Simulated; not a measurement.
Structure optimisation: silicon, simple cubic

Level of theory: DFT, revPBE, plane waves (420 eV) with PAW, scalar-relativistic. The PAW files were generated under PBE, with cores re-solved for the functional.

k-point mesh 12×12×12, Fermi-Dirac smearing 0.1 eV, no spin polarisation. Cell and atoms relax.

Starting structure:

```yaml
crystal:
  lattice:
    - [2.5311671355, 0.0, 0.0]
    - [0.0, 2.5311671355, 0.0]
    - [0.0, 0.0, 2.5311671355]
  atoms:
    - { symbol: Si, position: [0.0, 0.0, 0.0] }
hamiltonian:
  xc: revpbe
  pseudopotentials:
    kind: paw
    paw:
      Si: "pseudopotentials/Si.paw"
basis:
  ecutwfc: 420
  fft_grid_basis: typed
kpoints:
  mp_grid: { grid: [12, 12, 12], shift: [0, 0, 0] }
magnetization:
  spin_polarized: false
scf:
  occupations: { method: fermi_dirac, width: 0.1 }
relax:
  max_steps: 60
  f_tol: 0.01
  cell: {}
```

Problem. The pressure at the start is 0.9 GPa. By how much does the volume change?

Solution. From 16.22 to 16.36 Å³ per atom, 0.9 %. The final cell has a = 2.539 Å.

Problem. How much energy does the relaxation gain?

Solution. 0.4 meV per atom.

Path of the relaxation (the plane waves are chosen anew near the end, which can shift the energy a little):

| step | E − E(final) (meV/atom) | V (Å³/atom) | P (GPa) | max force (eV/Å) |
| --- | --- | --- | --- | --- |
| 0 | 0.42 | 16.217 | 0.91 | 0.000 |
| 1 | 0.03 | 16.332 | 0.20 | 0.000 |
| 2 | 0.02 | 16.364 | 0.00 | 0.000 |
| 3 | 0.00 | 16.364 | 0.01 | 0.000 |

Timing: the revPBE relaxation behind this took 0.73 s on 2 threads (processor not recorded). The program was a development build.
